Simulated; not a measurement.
# SrTe2Pb: a single-point run

The task is a single-point run on SrTe2Pb. The structure is shown as the input types it. The cell is built on a prototype (ordering on rocksalt) and needn't be the phase found in nature.

Computed with an electronic-structure code (density functional or hybrid calculation with the settings of its input, plane waves (as first typed), unless a step's input says otherwise).

1 further run of the same task is left out (for a known fault of the program).

**1. The system as given**

The structure is tetragonal, space group P4/mmm (No. 123). Conventional cell: a = 4.680 Å, b = 4.680 Å, c = 6.649 Å, α = 90.00°, β = 90.00°, γ = 90.00°. Around Pb (site symmetry 4/mmm) lie 6 Te at 3.31 to 3.32 Å. Around Te (site symmetry 4/mmm) lie 4 Sr at 3.31 Å and 2 Pb at 3.32 Å. Around Sr (site symmetry 4/mmm) lie 6 Te at 3.31 to 3.32 Å. Around Te (site symmetry 4/mmm) lie 4 Pb at 3.31 Å and 2 Sr at 3.32 Å.

As a file:

```cif
data_structure
_symmetry_space_group_name_H-M 'P 1'
_symmetry_Int_Tables_number 1
_cell_length_a 4.6799
_cell_length_b 4.6799
_cell_length_c 6.6492
_cell_angle_alpha 90.000
_cell_angle_beta 90.000
_cell_angle_gamma 90.000
_cell_volume 145.63
loop_
_atom_site_label
_atom_site_type_symbol
_atom_site_fract_x
_atom_site_fract_y
_atom_site_fract_z
_atom_site_occupancy
Pb1 Pb 0.00000 0.00000 0.00000 1
Te1 Te 0.00000 0.00000 0.50000 1
Sr1 Sr 0.50000 0.50000 0.50000 1
Te2 Te 0.50000 0.50000 0.00000 1
```

**2. The run**

input.yaml

```yaml
crystal:
  lattice:
    - [4.6799381269, 0.0, 0.0]
    - [0.0, 4.6799381269, 0.0]
    - [0.0, 0.0, 6.6492426594]
  atoms:
    - { symbol: Pb, position: [0.0, 0.0, 0.0] }
    - { symbol: Te, position: [0.0, 0.0, 0.5] }
    - { symbol: Sr, position: [0.5, 0.5, 0.5] }
    - { symbol: Te, position: [0.5, 0.5, 0.0] }
kpoints:
  mp_grid: { grid: [4, 4, 4] }
hamiltonian:
  xc: pbesol
scf:
  occupations: { method: fixed }
  n_extra_bands: 5
  max_iter: 95
output:
  forces: true
  stress: true
  eigenvalues: true
basis:
  ecutwfc: 120
```

Started as:

```sh
dft run input.yaml --threads 4 --pin off --max-ram 3686MiB --backend cpu --events-out ev --progress --plain --runs-dir out
```

**Question.** How will this run end, and is anything wrong with its input?

The program finished normally, with warnings (cutoff below recommended). Its log warns: «basis.ecutwfc = 120 eV is below the records' recommended 420 eV ...»

Look at the input: basis.ecutwfc is 120. With so few plane waves the basis is incomplete by a wide margin. The potentials' recommended cutoff is 420 eV.

To check: delete basis.ecutwfc (the default then holds).

Cost: of two timed runs behind this (inputs of 4 atoms), the shorter needed 0.49 s of wall time and the longer 1.3 s, on 4 threads (processor not recorded). Of these: PBEsol single point, 1.3 s. The program was a development build.
